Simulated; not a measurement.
Method: DFT PBE, scalar-relativistic, plane waves, PAW. All cells share a 420 eV cutoff and Γ-centred k meshes spaced about 0.3 Å⁻¹ or finer (0.25 for metals, 2π included). No spin polarisation.

Temperature and zero-point effects are left out.

Two relaxed structures of Ta2SiO3:

A. Space group Imm2 (No. 44), orthorhombic, a = 2.922 Å, b = 7.080 Å, c = 7.021 Å. Around Ta lie 5 O at 2.07–2.15 Å, 3 Si at 2.73–2.86 Å and 3 Ta at 2.92–3.01 Å; Si is surrounded by 6 Ta at 2.73–2.86 Å, 6 O at 2.74–2.85 Å, 2 Si at 2.92 Å and 2 O at 3.23 Å; O on a site of symmetry m is surrounded by 3 Ta at 2.07–2.15 Å, 3 O at 2.69–2.74 Å and 3 Si at 2.74–2.85 Å; O on a site of symmetry mm2 has 4 Ta at 2.15 Å, 6 O at 2.69–2.74 Å, 2 O at 2.92 Å and 2 Si at 3.23 Å.

B. Space group Amm2 (No. 38), orthorhombic, a = 3.035 Å, b = 6.753 Å, c = 8.281 Å. Around Ta on its first site lie 4 O at 2.11–2.14 Å, 2 Si at 2.53 Å and 2 Ta at 3.03 Å; around Ta on its second site lie 5 O at 2.02–2.10 Å, 1 Si at 2.64 Å and 2 Ta at 3.03 Å; Si is surrounded by 3 Ta at 2.53–2.64 Å; O on a site of symmetry m has 3 Ta at 2.02–2.11 Å; around O on a site of symmetry mm2 lie 3 Ta at 2.10–2.14 Å.

Question: Which would you expect to be lower, and how large is the difference?

Answer: A is lower, by 112 meV/atom. A has space group Imm2 (No. 44), 12.1 Å³/atom and no gap on its mesh; B has space group Amm2 (No. 38), 14.1 Å³/atom and no gap. The shortest distance is 2.07 Å (Ta–O) in A and 2.02 Å (Ta–O) in B. The denser one is the lower, and pressure would at first widen the difference. Both come from trial cells of a structure search, whose lowest cell (P-1, 14.3 Å³/atom) lies 76 meV/atom below the lower of the two.

These runs have no spin–orbit coupling, which can matter for Ta. The zero gap of Imm2 may come from the functional, which often closes small gaps, or the cell may be a true semimetal. Trial moments fell under 0.15 μB along the way in Amm2; another start might hold them. With atoms moved at random, A came back. B had no clear such test and can be a saddle point. Some candidate types were left out of the draw beforehand, so a known form may be missing.

Wall-clock times, where recorded: PBE single point (2 runs, 6 atoms), 18 s each; PBE cell relaxation (3 runs, 6 to 12 atoms), 90 s to 5.8 min each. They ran on one thread of Intel Xeon Platinum 8488C (Sapphire Rapids). Launch command: `dft run input.yaml --threads 1 --pin off --max-ram 2560MiB --backend cpu --events-out ev --progress --plain --runs-dir out`. This isn't a like-for-like benchmark. The hosts were shared with other jobs. The program was a development build.
